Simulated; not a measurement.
The calculation used DFT PBE, scalar-relativistic, plane waves, PAW. All cells share a 420 eV cutoff and Γ-centred k meshes spaced about 0.3 Å⁻¹ or finer (0.25 for metals, 2π included). No spin polarisation.

All energies are static (0 K, no zero-point motion).

Compare these two cells of TiMo, each relaxed at this level.

A.

```yaml
crystal:
  lattice:
    - [0.00000, 3.17584, 3.17584]
    - [3.17584, 0.00000, 3.17584]
    - [3.17584, 3.17584, 0.00000]
  atoms:
    - { symbol: Ti, position: [0.00000, 0.00000, 0.00000] }
    - { symbol: Ti, position: [0.25000, 0.25000, 0.25000] }
    - { symbol: Mo, position: [0.50000, 0.50000, 0.50000] }
    - { symbol: Mo, position: [0.75000, 0.75000, 0.75000] }
```

B.

```yaml
crystal:
  lattice:
    - [3.15388, 0.00000, 0.00000]
    - [0.00000, 3.15388, 0.00000]
    - [0.00000, 0.00000, 6.53377]
  atoms:
    - { symbol: Ti, position: [0.50000, 0.00000, 0.86192] }
    - { symbol: Ti, position: [0.00000, 0.50000, 0.13808] }
    - { symbol: Mo, position: [0.50000, 0.00000, 0.38441] }
    - { symbol: Mo, position: [0.00000, 0.50000, 0.61559] }
```

Question: Which would you expect to be lower, and how large is the difference?

Answer: B is lower, by 8 meV/atom. A has the NaTl (B32) type, space group Fd-3m (No. 227), 16.0 Å³/atom and no gap on its mesh; B has Ti and Mo ordered on bcc sites, space group P4/nmm (No. 129), 16.2 Å³/atom and no gap. Counting all near atoms (those within 1.25 times the shortest distance at each site; a plus sign parts nearer from farther groups), A has Ti 8+6, Mo 8+6 and B has Ti 14, Mo 8+5. In A, Ti has 4 Mo at 2.75 Å, 4 Ti at 2.75 Å and 6 Mo at 3.18 Å; around Mo lie 4 Mo at 2.75 Å, 4 Ti at 2.75 Å and 6 Ti at 3.18 Å. In B, Ti has 4 Mo at 2.75 Å, 4 Ti at 2.87 Å, 1 Mo at 3.12 Å, 4 Ti at 3.15 Å and 1 Mo at 3.41 Å; Mo has 4 Mo at 2.69 Å, 4 Ti at 2.75 Å, 1 Ti at 3.12 Å, 4 Mo at 3.15 Å and 1 Ti at 3.41 Å. Both come from trial cells of a structure search.

For metals, differences of a few meV/atom aren't resolved. Trial moments fell under 0.15 μB along the way in Fd-3m and P4/nmm; another start might hold them. Cells relaxed within their symmetry can be saddle points.

Wall time of the runs with 4 atoms in the input, where recorded: PBE single point (2 runs), 12 to 18 s each; PBE cell relaxation (2 runs), 27 to 94 s each. They ran on one thread of Arm Neoverse V1. Launch command: `dft run input.yaml --threads 1 --pin off --max-ram 2560MiB --backend cpu --events-out ev --progress --plain --runs-dir out`. Each time covers all that its run computed. The hosts were shared, so the times are rough. The program was a development build.
